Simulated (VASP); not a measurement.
Set up this calculation in VASP 6.6.1, as the native input.

```yaml
Task: single point
Functional: PBE
Dispersion: D3(BJ)
Potentials_or_basis: VASP PAW PBE potentials, release 64 (C, O, H)
Cutoff: 520 eV
k_mesh: 1 × 1 × 1
Occupations: gaussian, width 0.01 eV
Spin: no spin polarisation
Further_INCAR_settings: ALGO = Normal; EDIFF = 1e-06; NBANDS = 21; ISYM = 0
```

The structure of C3OH4 lies in POSCAR:

```
H4C3O                                   
1.0
   14.3087968257      0.0000000000      0.0000000000
    0.0000000000     14.8087968257      0.0000000000
    0.0000000000      0.0000000000     15.3087968257
  C               O               H             
     3     1     4
Selective dynamics
Direct
     0.5388529785000031    0.4989748381999988    0.4291853742999976   F   F   F
     0.5140593585947880    0.4717701949586311    0.5094894370951126   T   T   T
     0.4526496645521434    0.5273967203114389    0.5644673736381223   T   T   T
     0.4272999744682059    0.5067773820151120    0.6382764394429420   T   T   T
     0.5843651759539898    0.4586770506293754    0.3873775788331228   T   T   T
     0.5138099508504608    0.5632667374197824    0.4028953864932365   T   T   T
     0.5380715575118437    0.4078430314688203    0.5373602754004418   T   T   T
     0.4294404845202887    0.5923452862195779    0.5337557461715690   T   T   T
```

These files were run (other wordings do the same):

INCAR

```
PREC = Accurate
ENCUT = 520
EDIFF = 1E-6
ISMEAR = 0
SIGMA = 0.01
LREAL = F
LASPH = T
NELM = 60
ALGO = Normal
ISIF = 2
LWAVE = F
LCHARG = F
GGA = PE
IVDW = 12
NBANDS = 21
ISYM = 0
```

KPOINTS

```
Automatic mesh
0
Gamma
  1 1 1
```

Potentials or basis: VASP PAW PBE potentials, release 64 (C, O, H).

Command:

```sh
$ cat potpaw_PBE.64/C/POTCAR potpaw_PBE.64/O/POTCAR potpaw_PBE.64/H/POTCAR > POTCAR
$ mpirun -np 4 vasp_gam > vasp.out
```

Results of the run:

| Item | Value |
| --- | --- |
| Largest force | 0.070 eV/Å |
| Gap between the frontier levels | 2.90 eV |
| Dispersion energy per atom | -0.016 eV |

Caveat: the standard files for N, O and F lose accuracy on very short bonds.

It took 75 s on 4 MPI ranks on Intel(R) Xeon(R) Platinum 8488C (Sapphire Rapids), with other jobs on the host, peak memory 0.84 GiB a rank.
